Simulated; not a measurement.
Single point with r2SCAN, no spin polarisation. Cutoff 500 eV, PAW datasets, 3×3×2 Γ-centred k mesh, gaussian filling (width 0.2851 eV).

Computed maps in the lattice plane spanned by b (left to right, 6.82 Å, 21 points from zero) and c (bottom to top, 8.99 Å, 26 points from zero), 90° apart, at height 0.257 along a. The fields are smooth PAW ones with compensation charges, not the true ones near nuclei.

Valence density. Digits on a logarithmic scale: 0 up to 0.03 e/Å³, each further digit a factor of 1.6, 9 from 1.3 e/Å³ up:
```
100000000122211000111
100000000111110000011
111000000111110000001
111110001111110000001
222211111122211000011
233237731222211110112
233379982222222673122
222279982222226999222
222226631122227999222
222111111222223784222
221100012333221111222
221100123343321101122
221000123444332100122
111000123444331000111
110000023344321000011
110000012333321000011
110000012233221000111
221100012233221101122
322110112233322111223
332225522233322122233
322269972233322464333
222279982222224999323
221138841222225999422
111001111222222796222
110000001222221222122
110000001122221111111
```

The cell is Li$_{2}$TeI. Which atoms lie within 0.2 Å of this plane, and where (fractions of b and c)?

Li at (0.75, 0.67), Li at (0.27, 0.71), Li at (0.76, 0.13), Li at (0.26, 0.17). The whole cell:
```xyz
16
Lattice="6.8238 0.0032 0.0184 0.0033 6.8159 -0.0128 0.0243 -0.0168 8.9892" Properties=species:S:1:pos:R:3 pbc="T T T"
Li    5.4924    1.6759    6.0034
Li    1.7757    5.0717    6.0276
Li    1.6292    1.7978    6.4092
Li    4.9531    4.9116    5.9193
Li    1.6705    5.1634    1.1309
Li    5.5080    1.7782    1.5525
Li    5.3363    4.9868    1.4861
Li    1.6087    1.8029    1.4944
I     6.8023    6.6788    4.7260
I     3.2404    3.3224    4.2094
I     3.6244    3.5585    8.9367
I     6.6010    6.4154    0.0116
Te    6.8251    3.5706    2.2907
Te    3.5190    6.6050    2.1835
Te    3.6244    0.3200    6.8264
Te    6.6068    3.4954    6.9229
```

Origin: a cell with some sites substituted, so it need not be a known compound. Caveats: the k mesh is coarse if the cell is a metal; atoms or cell far from equilibrium; wide smearing.

Timing: the run behind this (16 atoms in its input) took 2.3 min of wall time on 2 threads (processor not recorded). The program was a development build.
